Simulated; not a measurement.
# GeSe: Wannier runs under varied settings, part 2 of 2

Which of these Wannier inputs for GeSe end well? Each is run as it stands.

Plane waves, PAW; the settings change from run to run, as each input shows. Earlier steps stand in the parts before.

**3. Run 2**

Input file input.yaml:

```yaml
crystal:
  lattice:
    - [11.0103040307, 0.0, 0.0]
    - [0.0, 3.8043314008, 0.0]
    - [0.0, 0.0, 4.5363775226]
  atoms:
    - { symbol: Ge, position: [0.1254375725, 0.75, 0.8860310984] }
    - { symbol: Ge, position: [0.6254375725, 0.75, 0.6139689016] }
    - { symbol: Ge, position: [0.3745624275, 0.25, 0.3860310984] }
    - { symbol: Ge, position: [0.8745624275, 0.25, 0.1139689016] }
    - { symbol: Se, position: [0.8516134858, 0.75, 0.4877997051] }
    - { symbol: Se, position: [0.3516134858, 0.75, 0.0122002949] }
    - { symbol: Se, position: [0.6483865142, 0.25, 0.9877997051] }
    - { symbol: Se, position: [0.1483865142, 0.25, 0.5122002949] }
kpoints:
  mp_grid: { grid: [2, 6, 4] }
  band_path:
    path:
      - [[0.0, 0.0, 0.0], [0.5, -5.865190130864e-34, -1.910642240663e-34], [0.5, 0.5, 2.683452726488e-33], [-1.342528083953e-49, 0.5, 2.874516950554e-33], [0.0, 0.0, 0.0], [-1.068068942498e-49, -7.460771400757e-50, 0.5], [0.5, -5.865190130864e-34, 0.5], [0.5, 0.5, 0.5], [-1.068068942498e-49, 0.5, 0.5], [-1.068068942498e-49, -7.460771400757e-50, 0.5]]
      - [[0.5, -5.865190130864e-34, -1.910642240663e-34], [0.5, -5.865190130864e-34, 0.5]]
      - [[-1.342528083953e-49, 0.5, 2.874516950554e-33], [-1.068068942498e-49, 0.5, 0.5]]
      - [[0.5, 0.5, 2.683452726488e-33], [0.5, 0.5, 0.5]]
    npoints: 10
hamiltonian:
  xc: pbe
scf:
  occupations: { method: fixed }
  n_extra_bands: 32
output:
  forces: false
  stress: false
  eigenvalues: true
  wannier:
    kmesh: [2, 4, 4]
    projections:
      - { species: Se, l: s, shell: 4 }
      - { species: Se, l: p, shell: 4 }
      - { species: Ge, l: s, shell: 4 }
      - { species: Ge, l: p, shell: 4 }
    minimise: true
    write_hr: true
    conv_tol: 1.0e-08
    max_iter: 1000
    disentanglement: { window: [7.68, 8.23] }
```

Run with:

```
$ dft run input.yaml --threads 4 --pin off --max-ram 5529MiB --backend cpu --events-out ev --progress --plain --runs-dir out
```

Standard output:

```text
Warning: RAYON_NUM_THREADS=4 ignored (pool sized by the plan → 4); use --threads N
scf.n_extra_bands = 32 over 60 filled bands (N_el = 120.0): the run solves 92 bands
Engine: dft, x86_64-unknown-linux-gnu
Pseudopotentials: kind: paw
Pseudopotential: Ge, paw, valence charge 14, recommended cutoff 420 eV (normal), Ge.paw
Pseudopotential: Se, paw, valence charge 16, recommended cutoff 420 eV (normal), Se.paw
Functional definition: PBE
  parameter kappa = 0.804
  parameter beta = 0.06672455060314922
  exchange = pbe_x(kappa = kappa, mu = beta*pi^2/3)
  correlation = pbe_c(beta = beta)
Crystal: 8 atoms, lattice volume = 190.015 Å³
Basis set: ecut = 420 eV, 3735 PW (Γ)
Bands: 92, of which v1, the nominal top of the filled ones, is band 60 counted from 1 (59 counted from 0)
Symmetry: 8 space group operations
Space group: Pnma (ITA 62), of the structure as read, at distance tolerance 5.7e-5 Å
k-points: 24 of 48
Non-local potential: Ge, projectors of the file, l = 0: 2, l = 1: 2, l = 2: 3, l = 3: 1
Non-local potential: Se, projectors of the file, l = 0: 2, l = 1: 2, l = 2: 3, l = 3: 1
PAW form: soft (Blöchl's): semilocal exchange-correlation on the pseudo side does not see the compensation charge
PAW one-centre angular grid: Ge, 590 points (default); XC on 64 Gauss nodes
PAW one-centre angular grid: Se, 590 points (default); XC on 64 Gauss nodes
Initial density: superposition of atomic densities (neutral atoms: chi_scale 0, normalization atom), corrected by the library's trained network
Initial wavefunctions: pseudopotential atomic-orbital guess
Functional: x = pbe(κ = 0.804, μ = 0.2195149727645171), c = pbe(β = 0.06672455060314922)
SCF iter   1: F=—  HF=-39058.001528 eV  |F-HF|=—  |Δ(HF+E_count)|=         —  Δρ=1.42e-3  dr2=5.42e-3  ethr=1.77e-3  ⟨swp⟩=4.6  Hψ=6897  notcnv=0  defer=692
preconditioner: auto → Resta (q_TF=auto, 2.527 Å⁻¹)  ε∞=2.6  [insulator: Δε(μ)=0.815 eV  Ē_g=13.623 eV  n_scr=56 (ndim 8)  ℏωp=17.0 eV  f_vac=0.003  ε∞_Penn≈2.6]
SCF iter   2: F=—  HF=-39057.999428 eV  |F-HF|=—  |Δ(HF+E_count)|=   2.10e-3  Δρ=7.22e-4  dr2=9.41e-4  ethr=4.51e-6  ⟨swp⟩=2.3  Hψ=3999  notcnv=0  defer=714
SCF iter   3: F=—  HF=-39057.999898 eV  |F-HF|=—  |Δ(HF+E_count)|=   4.70e-4  Δρ=2.15e-4  dr2=6.94e-5  ethr=7.84e-7  ⟨swp⟩=2.0  Hψ=2909  notcnv=0  defer=714
SCF iter   4: F=—  HF=-39057.999938 eV  |F-HF|=—  |Δ(HF+E_count)|=   3.94e-5  Δρ=8.51e-5  dr2=1.23e-5  ethr=5.78e-8  ⟨swp⟩=2.0  Hψ=3033  notcnv=0  defer=615
SCF iter   5: F=—  HF=-39057.999949 eV  |F-HF|=—  |Δ(HF+E_count)|=   1.12e-5  Δρ=2.15e-5  dr2=9.58e-7  ethr=1.02e-8  ⟨swp⟩=2.3  Hψ=2440  notcnv=0  defer=615
SCF iter   6: F=-39057.999950 eV  HF=-39057.999950 eV  |F-HF|=7.88e-8  |Δ(HF+E_count)|=   1.00e-6  Δρ=6.53e-6  dr2=7.17e-8  ethr=8.33e-11  ⟨swp⟩=10.0  Hψ=11724  notcnv=0
SCF 1 converged in 6 iterations: F = -39057.999950 eV  dr2 = 7.17e-8
NSCF: frozen V_eff on 124 k-points
NSCF: frozen V_eff on 20 k-points
the Wannier pass solved 20 of the 32 points of its mesh, and has the states at the others by symmetry: states obtained by the crystal's operations at points that were solved too leave a residual of 4.09e-13 eV (read by the count's bands and the next), within 1.67e-5 eV
SCF converged after 6 iterations
Free energy (F): -39057.999950 eV
Harris-Foulkes:  -39057.999950 eV  (|F-HF|=7.88e-8)
Internal energy: -39057.999950 eV  (E = F + TS)
E sigma→0 (E₀):  -39057.999950 eV
Fermi energy:    8.183096 eV
--- Per-component energies (eV) ---
  E_band       = -2130.178177
  E_kinetic    = 912.275971
  E_local      = -19209.030035  (includes V_loc(G=0)·N_el)
  E_nonlocal   = -725.061813
  E_hartree    = 8940.928618
  E_xc         = -718.227262
  E_vxc        = -649.010105  (∫ρ·V_xc dr)
  E_paw        = -15705.843474  (= ΣΔE_a)
  E_vpaw       = -341.209053  (= ΣTr[D̂ρ^β])
  E_aug_tail   = -0.001238  (compensation charges beyond the density's cutoff)
  E_ewald      = -12553.040716
  E_smearing   = -0.000000  (= −TS)
  E_closure    = 0.000000  (closes the sum)
  Σ components = -39057.999950   (vs F -39057.999950, Δ=0.00e0)
--- Band table (eV; the first three rows and the last of 24) ---
  k-point 0: bands = ["-39.4266", "-39.4265", "-39.4264", "-39.4263", "-39.4252", "-39.4251", "-39.4248", "-39.4248", "-39.3847", "-39.3845", "-39.3843", "-39.3842", "-39.3792", "-39.3790", "-39.3790", "-39.3788", "-39.3668", "-39.3667", "-39.3663", "-39.3663", "-16.3477", "-16.3457", "-16.3425", "-16.3424", "-16.3416", "-16.3411", "-16.3409", "-16.3400", "-16.3124", "-16.3120", "-16.3065", "-16.3062", "-16.3050", "-16.3024", "-16.2950", "-16.2924", "-16.2877", "-16.2877", "-16.2847", "-16.2846", "-6.2910", "-5.9787", "-4.9227", "-4.4346", "0.0629", "0.5888", "2.3411", "2.7389", "2.9097", "4.3317", "4.5104", "4.7034", "4.9798", "5.3484", "6.2533", "6.3025", "6.8030", "7.2081", "7.3311", "8.1831", "9.0106", "10.6223", "10.7492", "10.8278", "11.1185", "11.2780", "11.7265", "12.3177", "13.2334", "13.6299", "13.7700", "14.0996", "14.9301", "15.4717", "15.6685", "15.9809", "16.0603", "16.6577", "16.8862", "16.9815", "17.0327", "17.2070", "17.7166", "17.7971", "18.3076", "18.6251", "19.3391", "19.3456", "19.4810", "19.7463", "20.6191", "20.7060"]
  k-point 1: bands = ["-39.4266", "-39.4265", "-39.4264", "-39.4264", "-39.4251", "-39.4251", "-39.4249", "-39.4248", "-39.3846", "-39.3844", "-39.3844", "-39.3842", "-39.3792", "-39.3791", "-39.3790", "-39.3789", "-39.3667", "-39.3667", "-39.3664", "-39.3663", "-16.3469", "-16.3450", "-16.3431", "-16.3427", "-16.3417", "-16.3416", "-16.3415", "-16.3404", "-16.3110", "-16.3104", "-16.3069", "-16.3063", "-16.3046", "-16.3029", "-16.2947", "-16.2928", "-16.2876", "-16.2872", "-16.2853", "-16.2851", "-6.0330", "-5.7345", "-4.9924", "-4.6044", "-0.4578", "0.4130", "0.9801", "1.7959", "3.3529", "5.0240", "5.2842", "5.6228", "5.6540", "5.6746", "6.2953", "6.5429", "6.7138", "7.1927", "7.8267", "7.9519", "9.3773", "9.7085", "10.2749", "10.6885", "10.9240", "11.1266", "11.7547", "12.0340", "12.2246", "12.4997", "13.0578", "13.8966", "14.8672", "15.2195", "15.6299", "16.2909", "16.3471", "16.3791", "17.2782", "17.7495", "18.5116", "18.5610", "19.0030", "19.1097", "19.2751", "19.6053", "19.9496", "20.0313", "20.5331", "20.9845", "21.0937", "21.5331"]
  k-point 2: bands = ["-39.4265", "-39.4265", "-39.4264", "-39.4264", "-39.4250", "-39.4250", "-39.4249", "-39.4249", "-39.3845", "-39.3845", "-39.3843", "-39.3843", "-39.3791", "-39.3791", "-39.3789", "-39.3789", "-39.3666", "-39.3666", "-39.3665", "-39.3665", "-16.3449", "-16.3449", "-16.3433", "-16.3433", "-16.3425", "-16.3425", "-16.3412", "-16.3412", "-16.3084", "-16.3084", "-16.3076", "-16.3076", "-16.3038", "-16.3038", "-16.2938", "-16.2938", "-16.2866", "-16.2866", "-16.2862", "-16.2862", "-5.4252", "-5.4252", "-5.1424", "-5.1424", "-0.3476", "-0.3476", "0.6700", "0.6700", "4.3974", "4.3974", "5.9772", "5.9772", "6.2418", "6.2418", "6.6678", "6.6678", "7.1917", "7.1917", "7.8018", "7.8018", "9.5624", "9.5624", "10.2883", "10.2883", "10.7180", "10.7180", "10.7436", "10.7436", "11.7630", "11.7630", "13.8456", "13.8456", "16.3777", "16.3777", "16.5024", "16.5024", "17.0592", "17.0592", "17.5207", "17.5207", "18.2526", "18.2526", "18.5368", "18.5368", "18.8848", "18.8848", "20.3281", "20.3281", "20.6809", "20.6809", "21.7793", "21.7793"]
  k-point 23: bands = ["-39.4266", "-39.4266", "-39.4266", "-39.4266", "-39.4245", "-39.4245", "-39.4245", "-39.4245", "-39.3844", "-39.3844", "-39.3844", "-39.3844", "-39.3791", "-39.3791", "-39.3791", "-39.3791", "-39.3664", "-39.3664", "-39.3664", "-39.3664", "-16.3486", "-16.3486", "-16.3486", "-16.3486", "-16.3356", "-16.3356", "-16.3356", "-16.3356", "-16.3094", "-16.3094", "-16.3094", "-16.3094", "-16.3014", "-16.3014", "-16.3014", "-16.3014", "-16.2829", "-16.2829", "-16.2829", "-16.2829", "-4.6126", "-4.6126", "-4.6126", "-4.6126", "0.1712", "0.1712", "0.1712", "0.1712", "3.5670", "3.5670", "3.5670", "3.5670", "4.2314", "4.2314", "4.2314", "4.2314", "6.7731", "6.7731", "6.7731", "6.7731", "10.7735", "10.7735", "10.7735", "10.7735", "12.8636", "12.8636", "12.8636", "12.8636", "14.7765", "14.7765", "14.7765", "14.7765", "15.6240", "15.6240", "15.6240", "15.6240", "17.3446", "17.3446", "17.3446", "17.3446", "19.1146", "19.1146", "19.1146", "19.1146", "20.3887", "20.3887", "20.3887", "20.3887", "22.3506", "22.3506", "22.3506", "22.3506"]
Error: output.wannier: at mesh point 0 (counted from 0) output.wannier.disentanglement.window holds 1 states for 32 functions, beside 0 of inner shells that are left out. Raise the window's top, and output.wannier.disentanglement.top_band where it is typed. No Wannier file is written
```

Wall time 14 s (4 threads of Intel Xeon 6975P-C (Granite Rapids), shared host); peak memory 1.3 GiB.

What is wrong: It ended in an error. The outer window holds fewer states than functions. Cure: widen it.

**4. Summary**

The summary covers parts 1 to 2.

| run | settings | ended | fault | time |
| --- | --- | --- | --- | --- |
| 1 | PBE, 16 functions, 2×4×4, window -1.82 to 21.01 eV, frozen 1.18 to 9.81 eV | stopped by an error | some combination of the trial orbitals has almost no weight, at one k point, in the states chosen from the window | 21 s |
| 2 | PBE, 32 functions, 2×4×4, window 7.68 to 8.23 eV | stopped by an error | the outer window holds fewer states than functions | 14 s |

**Reading.** 2 stopped by an error. No run passed without a fault or warning, so no result is quoted.
